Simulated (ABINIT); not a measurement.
The system is ZrB.

```xyz
2
Lattice="3.3063 0.0000 0.0000 0.0000 3.3548 0.0000 0.0000 0.0000 2.9433" Properties=species:S:1:pos:R:3 pbc="T T T"
Zr    0.0000    1.6774    0.4210
B     1.6531    0.0000    2.2619
```

The cell was built by a generator and needn't be a form met in nature.

| Item | Value |
| --- | --- |
| Program | ABINIT 10.8.3 (patched build) |
| Task | single point |
| Functional | PBE |
| Potentials or basis | JTH PAW PBE v2.0 |
| Cutoff | 463 eV |
| k mesh | 8 × 8 × 9 |
| Occupations | fermi-dirac, width 0.05 eV |
| Spin | no spin polarisation |

On this cell: pressure -16.2 GPa; largest force 0.204 eV/Å; band gap on the k mesh none (metal or under the smearing width).

The same run follows on a disturbed copy (atoms moved at random, drawn with an rms of 0.05 Å):

```
Zr B
1.0
     3.30629    0.00000    0.00000
     0.00000    3.35484    0.00000
     0.00000    0.00000    2.94334
Zr B
1 1
Cartesian
  0.0753 1.6130 0.4476
  1.6498 0.0027 2.2962
```

**Question.** What changes?

**Answer.** The energy (extrapolated to zero smearing) moves by +7.2 meV/atom; pressure -15.7 GPa; largest force 0.331 eV/Å; band gap on the k mesh none (metal or under the smearing width).

Forces in eV/Å, atoms in the order of the input:
```
Zr  -0.158  0.182  0.227
B    0.158 -0.182 -0.227
```

Stress tensor (GPa, compression positive):
```
-15.97  -0.28  -0.07
 -0.28 -14.78   0.15
 -0.07   0.15 -16.39
```

Caveats: so large a pressure means that the cell lies far from this level's equilibrium, or that cutoff or potentials fall short (some runs).

Timing: of two timed runs behind this (PBE single point; inputs of 2 atoms), the shorter took 29 s of wall time and the longer 68 s, on one thread of Arm Neoverse V1. Launch command: `abinit run.abi > log 2>&1`. The hosts were shared, so the times are rough.
